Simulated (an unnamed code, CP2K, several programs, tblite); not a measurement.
Energy against volume for an ordered 4-atom cell of Cd₂SeS on the zincblende lattice (P-4m2), at fixed shape and fractional coordinates, computed by several methods (PBE and r2SCAN, where shown, with plane waves in the unnamed code); the cell shown is that of r2SCAN. With free coordinates or axes held, a curve is too stiff, and on another method's shape its minimum isn't the method's own volume. It is tetragonal, P-4m2 (No. 115); conventional cell a = 4.248 Å, c = 6.001 Å, 27.07 Å³ an atom. S is surrounded by 4 Cd at 2.56 Å; Cd is surrounded by 2 S at 2.56 Å and 2 Se at 2.64 Å; Se is surrounded by 4 Cd at 2.64 Å. The calculation is spin-unpolarised, and the structure need not be a phase that has been made. Energies count from each curve's lowest point; fits are third-order Birch-Murnaghan.

```
CELL_PARAMETERS angstrom
4.24775 0.00000 0.00000
0.00000 4.24775 0.00000
0.00000 0.00000 6.00107
ATOMIC_POSITIONS crystal
S 0.00000 0.00000 0.00000
Cd 0.00000 0.50000 0.76197
Se 0.50000 0.50000 0.50000
Cd 0.50000 0.00000 0.23803
```

Task: GFN1-xTB (tblite), on the shape of the cell shown, as a cluster of 32 atoms at the zone centre, gives
```tsv
V (Å³/atom)	E (meV/atom)
23.821	189.11
25.446	86.62
27.070	27.99
28.694	1.77
30.318	0.00
```
This method gives a far smaller gap than DFT in a full basis, or none.
What equilibrium volume and bulk modulus follow?

Result: V₀ = 29.63 Å³ an atom and B₀ = 37 GPa. The lowest point lies at an end of the range, so the fit is barely bracketed.

PBE, on the shape of its own relaxed cell:
```
V (Å³/atom)  E (meV/atom)
     26.154         17.20
     26.989          4.06
     27.823          0.00
     28.658          3.59
     29.493         13.66
```
V₀ = 27.83 Å³ an atom and B₀ = 49 GPa.

GFN2-xTB (tblite), on the shape of the cell shown, as a cluster of 32 atoms at the zone centre:
```
V (Å³/atom)  E (meV/atom)
     23.821        121.01
     25.446         55.47
     27.070         17.95
     28.694          1.29
     30.318          0.00
```
V₀ = 29.64 Å³ an atom and B₀ = 23 GPa. The lowest point lies at an end of the range, so the fit is barely bracketed.

PBE/DZVP (CP2K), on the shape of the cell shown:

| V (Å³/atom) | E (meV/atom) |
| --- | --- |
| 23.821 | 145.86 |
| 25.446 | 52.10 |
| 27.070 | 7.97 |
| 28.694 | 0.00 |
| 30.318 | 17.91 |

V₀ = 28.31 Å³ an atom and B₀ = 48 GPa.

light PBE (260 eV and a coarse mesh), on the shape of the cell shown:
```
V (Å³/atom)  E (meV/atom)
     24.904         89.39
     25.987        110.19
     27.070         28.57
     28.153         28.59
     29.235          0.00
     30.318         11.37
```
The points scatter about the fit by more than 0.3 meV an atom, since at so low a cutoff the number of plane waves jumps with the volume, so no fit is quoted.

The runs are scalar-relativistic, without spin-orbit coupling.

Wall times, where recorded: PBE single point in the unnamed code (11 runs, 4 atoms), 0.56 to 5 s each on 2 threads. They ran on Arm Neoverse V2. Each time covers all that its run computed. The hosts were shared, so the times are rough. The unnamed code was a development build.
